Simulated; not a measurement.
## Molecular dynamics of ThRh₂Si₂ (ThCr2Si2-type structure)

Computed with an electronic-structure code (plane waves, PAW, 420 eV cutoff): PBE, scalar-relativistic, no spin polarisation, Γ-centred 4×4×4 mesh, 0.05 eV Gaussian smearing. The datasets are the program's generated set soft_2.

The start was a prototype's sites filled with these elements; the Crystallography Open Database holds the compound in this structure.

A 1×1×2 supercell of the relaxed crystal (10 atoms) starts from its ideal positions with Maxwell–Boltzmann velocities for 300 K; NVT with a Langevin thermostat, time step 1.5 fs.

```xyz
10
Lattice="-2.059 2.059 5.077 2.059 -2.059 5.077 4.119 4.119 -10.154" Properties=species:S:1:pos:R:3 pbc="T T T"
Th    0.000    0.000    0.000
Rh    0.000    2.059    2.538
Rh    2.059    0.000    2.538
Si    0.000    0.000    3.846
Si    0.000    0.000    6.308
Th    2.059    2.059   -5.077
Rh    2.059    4.119   -2.538
Rh    4.119    2.059   -2.538
Si    2.059    2.059   -1.231
Si    2.059    2.059    1.231
```

Problem. How do temperature, potential energy and pressure develop over the first steps?

Solution. Kinetic energy flows into the lattice: the temperature goes from 270 K to a minimum of 107 K at 22.5 fs and stands at 156 K after 30 fs, with the potential energy 15 meV/atom over the start. Starting from the bottom of their wells, the modes swing together and trade kinetic for potential energy, and the thermostat adds or takes energy besides: kinetic plus potential energy has changed by 0 meV/atom at the last step. On so few atoms its random kicks make the temperature jump from step to step. The run is far too short for thermal averages. The temperature counts 3N degrees of freedom, and the pressure holds the kinetic part.

```tsv
t (fs)	T (K)	E_pot − E_pot(0) (meV/atom)	P (GPa)	rms shift (Å)
0.0	270	0.0	0.18	0.000
3.0	283	0.3	0.09	0.010
6.0	249	1.6	-0.04	0.020
9.0	232	3.7	-0.15	0.029
12.0	195	6.3	-0.23	0.036
15.0	133	8.6	-0.30	0.043
18.0	149	10.5	-0.31	0.047
21.0	113	12.0	-0.33	0.051
24.0	116	13.1	-0.32	0.054
27.0	113	13.9	-0.30	0.056
30.0	156	14.5	-0.24	0.058
```

Problem. At t = 27.0 fs the atoms stand as follows. Give the forces (eV/Å).
```xyz
10
Lattice="-2.059 2.059 5.077 2.059 -2.059 5.077 4.119 4.119 -10.154" Properties=species:S:1:pos:R:3 pbc="T T T"
Th    0.001   -0.028   -0.041
Rh    0.010    2.098    2.538
Rh    2.084    0.004    2.569
Si   -0.005    0.004    3.912
Si    0.013   -0.023    6.314
Th    2.042    2.027   -5.041
Rh    2.002    4.149   -2.539
Rh    4.124    2.109   -2.521
Si    2.119    2.102   -1.181
Si    2.036    2.094    1.191
```

Solution. 
```tsv
atom	Fx	Fy	Fz
Th1	0.20	0.45	0.42
Rh2	0.16	-0.31	0.22
Rh3	-0.39	0.13	-0.12
Si4	0.15	-0.01	-0.64
Si5	-0.26	0.36	0.27
Th6	0.04	0.35	-0.13
Rh7	0.55	0.01	0.03
Rh8	0.01	-0.38	-0.03
Si9	-0.61	-0.28	-0.64
Si10	0.15	-0.31	0.63
```

Cost: 41 s on 8 threads of AMD EPYC 9R45 96-Core Processor (Zen 5) (shared host), peak memory 1.3 GiB.

No spin–orbit coupling, a notable omission for heavy elements. The k-mesh is coarse, so small energy differences aren't converged.
